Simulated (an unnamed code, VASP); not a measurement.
**One calculation of BP, two programs**

```xyz
8
Lattice="1.6019 2.7867 -2.7819 -1.6019 2.7867 2.7819 4.8056 -2.7867 2.7819" Properties=species:S:1:pos:R:3 pbc="T T T"
B     1.6019    0.9026    1.4039
B     4.8056    0.9026    1.4039
B     3.2037    1.8841   -1.3780
B     4.8056   -0.9026    1.4039
P     0.0000    1.6741    0.6092
P     3.2037    1.6741    0.6092
P     0.0000    3.8994    0.6092
P     1.6019    1.1127    3.3911
```

Alike in both runs: task single point; functional PBE; k mesh 6 × 6 × 6; occupations gaussian, width 0.2 eV; no spin polarisation.

```csv
,VASP,unnamed code
version,VASP 6.6.1,unnamed code
potentials or method,"VASP PAW PBE potentials, release 64 (B, P)","scalar-relativistic, plane waves, PAW"
plane-wave cutoff (eV),520,420
valence electrons in the cell,32,32
```

|  | VASP | unnamed code | unnamed code less VASP |
| --- | --- | --- | --- |
| gap on the k mesh at the Fermi level (eV) | 0.23 | 0.24 | +0.006 |
| least direct gap on the mesh (eV) | 1.13 | 1.13 | +0.007 |
| pressure (GPa) | -0.2 | 0.0 | +0.23 |
| largest component of the traceless stress (GPa) | 0.07 | 0.03 | -0.035 |
| rms of the force components (eV/Å) | 0.011 | 0.003 | -0.0076 |

Atom by atom the forces differ by 0.011 eV/Å (rms over components). With one functional, cell and mesh, what is left measures potentials, basis and numerics.

Cost of the runs:

|  | VASP | unnamed code |
| --- | --- | --- |
| wall time | not given | 15 s |
| run on | 1 core | 1 thread |
| processor | Intel Xeon Platinum 8259CL (Skylake/Cascade Lake) | Arm Neoverse V1 |
| launch command | `mpirun -np 1 vasp_std > vasp.out` | `dft run input.yaml --threads 1 --pin off --max-ram 2560MiB --backend cpu --events-out ev --progress --plain --runs-dir out` |

Each time is that of a single run on a host shared with other jobs, which can slow it. A time includes anything else that the run computed. The unnamed code was a development build.
